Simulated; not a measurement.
An Al vacancy and a N vacancy, 5.69 Å apart on the ideal sites in zincblende AlN, 62 atoms, charge 0

All numbers come from an electronic-structure code (PAW, plane waves, no spin–orbit coupling) at the single k point (¼, ¼, ¼) without its symmetry partners. The atoms were relaxed with PBEsol in a fixed cell; other functionals are single points on those atoms unless said otherwise. The valence top and gap of the host come from its small cell on a dense mesh, with the band extrema sought between the mesh points, lined up by the mean potential, PBEsol gap 3.19 eV, r²SCAN gap 3.94 eV.

Cell: a = 8.755 Å, b = 8.755 Å, c = 8.755 Å, α = 90.00°, β = 90.00°, γ = 90.00°.

Nearest atoms after relaxation, from the placed atom (for vacancies from the middle of the vacant sites): Al at 1.81 Å, N at 1.81 Å, N at 1.81 Å, Al at 1.81 Å, N at 1.81 Å, Al at 1.82 Å, Al at 2.88 Å, Al at 2.88 Å.

Chemical potentials μ are those of reference phases of the elements at zero temperature by the same functional (the usual solids, diamond for C, grey Sn, and the molecules H2, N2, O2, F2, Cl2, Br2 and S8).

| functional | E(defect) − E(host) − Σ nμ + q·E_VBM (eV) | monopole (eV) | alignment (eV) | formation energy at E_F = VBM (eV) | moment (μB) | wall time, shared host |
| --- | --- | --- | --- | --- | --- | --- |
| PBEsol | 13.18 | 0.00 | 0.00 | 13.18 | 0 (no spin) | 25 s on 7 threads of Neoverse-V2 (relaxation) |
| r²SCAN | 14.15 | 0.00 | 0.00 | 14.15 | 0 (no spin) | 27 s on 7 threads of Neoverse-V2 |

r²SCAN one-electron levels near the gap (the ten most localised at most), from the host's valence top:

| level (eV) | spin | filling | atoms sharing it | element of the atom with most weight |
| --- | --- | --- | --- | --- |
| -0.23 | both | 2.00 | 21.8 | spread |
| -0.23 | both | 2.00 | 22.4 | spread |
| -0.09 | both | 2.00 | 9.4 | N |
| 0.44 | both | 2.00 | 15.1 | Al |
| 0.84 | both | 1.72 | 6.4 | N |
| 0.85 | both | 1.26 | 6.5 | N |
| 0.85 | both | 1.03 | 7.2 | N |

The runs had no spin polarisation though PBEsol leaves holes or close levels at the Fermi level; a state of higher spin may be lower.

All elements are taken at their own reference at once; growth conditions shift these energies, within the limits that competing phases set.

One k point and a cell of this size can leave errors of several tenths of an eV in such numbers.
